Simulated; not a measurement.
input.yaml

```yaml
crystal:
  lattice:
    - [0.0, 2.7225040729, 2.7225040729]
    - [2.7225040729, 0.0, 2.7225040729]
    - [2.7225040729, 2.7225040729, 0.0]
  atoms:
    - { symbol: Cu, position: [0.125, 0.125, 0.125] }
    - { symbol: Cu, position: [0.875, 0.875, 0.875] }
hamiltonian:
  xc: rpbe
  pseudopotentials:
    kind: paw
    paw:
      Cu: "pseudopotentials/Cu.paw"
basis:
  ecutwfc: 420
  fft_grid_basis: typed
kpoints:
  mp_grid: { grid: [16, 16, 16], shift: [0, 0, 0] }
magnetization:
  spin_polarized: false
scf:
  occupations: { method: fermi_dirac, width: 0.1 }
output:
  write_density: true
  write_potential: true
  elf: true
  volumetric_format: npy
```

and its output:

```
Engine: dft, x86_64-unknown-linux-gnu
Pseudopotentials: kind: paw
Pseudopotential: Cu, paw, valence charge 19, recommended cutoff 420 eV (normal) 
Functional definition: RPBE
  parameter kappa = 0.804
  parameter beta = 0.06672455060314922
  exchange = rpbe_x(kappa = kappa, mu = beta*pi^2/3)
  correlation = pbe_c(beta = beta)
Crystal: 2 atoms, lattice volume = 40.359 Å³
Basis set: ecut = 420 eV, 749 PW (Γ)
Bands: 23, of which v1, the nominal top of the filled ones, is band 19 counted from 1 (18 counted from 0)
Symmetry: 48 space group operations
Space group: Fd-3m (ITA 227), of the structure as read, at distance tolerance 3.4e-5 Å
k-points: 145 of 4096
Non-local potential: Cu, projectors of the file, l = 0: 3, l = 1: 2, l = 2: 3, l = 3: 1
PAW form: soft (Blöchl's): semilocal exchange-correlation on the pseudo side does not see the compensation charge
PAW frozen core: Cu, regenerated for the run's functional, and the local potential with it (the file was generated under x = pbe(κ = 0.804, μ = 0.2195149727645171), c = pbe(β = 0.06672455060314922))
PAW one-centre angular grid: Cu, 590 points (default); XC on 64 Gauss nodes
Initial density: superposition of atomic densities (neutral atoms: chi_scale 0, normalization atom), corrected by the library's trained network
Initial wavefunctions: pseudopotential atomic-orbital guess
Functional: x = rpbe, c = pbe(β = 0.06672455060314922)
SCF iter   1: F=—  HF=-13258.827308 eV  |F-HF|=—  |Δ(HF+E_count)|=         —  Δρ=1.34e-2  dr2=4.47e-2  ethr=1.77e-3  ⟨swp⟩=5.3  Hψ=12613  notcnv=0
SCF iter   2: F=—  HF=-13258.825453 eV  |F-HF|=—  |Δ(HF+E_count)|=   1.86e-3  Δρ=9.12e-3  dr2=1.52e-2  ethr=1.18e-4  ⟨swp⟩=2.0  Hψ=6590  notcnv=0
SCF iter   3: F=—  HF=-13258.819404 eV  |F-HF|=—  |Δ(HF+E_count)|=   6.05e-3  Δρ=8.81e-4  dr2=3.48e-4  ethr=4.01e-5  ⟨swp⟩=2.0  Hψ=5387  notcnv=0
SCF iter   4: F=—  HF=-13258.819251 eV  |F-HF|=—  |Δ(HF+E_count)|=   1.53e-4  Δρ=5.49e-4  dr2=5.88e-5  ethr=9.16e-7  ⟨swp⟩=2.0  Hψ=4932  notcnv=0
SCF iter   5: F=—  HF=-13258.819263 eV  |F-HF|=—  |Δ(HF+E_count)|=   1.26e-5  Δρ=9.19e-5  dr2=1.35e-6  ethr=1.55e-7  ⟨swp⟩=2.0  Hψ=4822  notcnv=0
SCF iter   6: F=-13258.819264 eV  HF=-13258.819264 eV  |F-HF|=1.10e-8  |Δ(HF+E_count)|=   1.25e-6  Δρ=1.06e-5  dr2=4.74e-8  ethr=2.63e-10  ⟨swp⟩=4.2  Hψ=11504  notcnv=0
SCF 1 converged in 6 iterations: F = -13258.819264 eV  dr2 = 4.74e-8
SCF converged after 6 iterations
Free energy (F): -13258.819264 eV
Harris-Foulkes:  -13258.819264 eV  (|F-HF|=1.10e-8)
Internal energy: -13258.792568 eV  (E = F + TS)
E sigma→0 (E₀):  -13258.805916 eV
Entropy (-TS):   -0.026696 eV (-13.348 meV/atom)
Fermi energy:    7.923458 eV
--- Per-component energies (eV) ---
  E_band       = -1028.197802
  E_kinetic    = 598.035823
  E_local      = -10694.332093  (includes V_loc(G=0)·N_el)
  E_nonlocal   = 788.890703
  E_hartree    = 4712.267830
  E_xc         = -175.031047
  E_vxc        = -224.978737  (∫ρ·V_xc dr)
  E_paw        = -3345.840177  (= ΣΔE_a)
  E_vpaw       = -920.331458  (= ΣTr[D̂ρ^β])
  E_aug_tail   = 0.000575  (compensation charges beyond the density's cutoff)
  E_ewald      = -5142.699660
  E_core_change = -0.084522  (= ΣΔE_core)
  E_smearing   = -0.026696  (= −TS)
  E_closure    = -0.000000  (closes the sum)
  Σ components = -13258.819264   (vs F -13258.819264, Δ=0.00e0)
--- Band table (eV; the first three rows and the last of 145) ---
  k-point 0: bands = ["-104.1333", "-104.1051", "-61.4684", "-61.4684", "-61.4684", "-61.3927", "-61.3927", "-61.3927", "1.9130", "5.1369", "5.1369", "5.1369", "5.1634", "5.1634", "6.1637", "6.1637", "6.1637", "6.7508", "6.7508", "17.2933", "17.2933", "17.2933", "18.2534"]
  k-point 1: bands = ["-104.1332", "-104.1054", "-61.4687", "-61.4687", "-61.4683", "-61.3929", "-61.3924", "-61.3924", "1.9718", "5.0950", "5.0950", "5.1380", "5.2148", "5.2148", "6.1518", "6.1613", "6.1613", "6.7512", "6.7512", "16.1974", "16.9721", "16.9721", "18.6089"]
  k-point 2: bands = ["-104.1326", "-104.1060", "-61.4695", "-61.4695", "-61.4677", "-61.3936", "-61.3917", "-61.3917", "2.1466", "5.0570", "5.0570", "5.1419", "5.2781", "5.2781", "6.1188", "6.1576", "6.1576", "6.7517", "6.7517", "14.6328", "16.4573", "16.4573", "18.6484"]
  k-point 144: bands = ["-104.1193", "-104.1193", "-61.4813", "-61.4813", "-61.4308", "-61.4308", "-61.3801", "-61.3801", "4.8744", "4.8744", "5.1671", "5.1671", "5.6667", "5.6667", "5.8729", "5.8729", "6.8665", "6.8665", "8.4701", "8.4701", "10.1129", "10.1129", "19.5344"]
```

Command:

```sh
dft run input.yaml --threads 2 --pin off --max-ram 5120MiB --backend cpu --events-out ev --progress --plain --runs-dir out
```

On 2 threads of Intel(R) Xeon(R) Platinum 8375C CPU @ 2.90GHz (Ice Lake) (shared host) this took about 2.9 s of wall time and 5.2 s of CPU time.
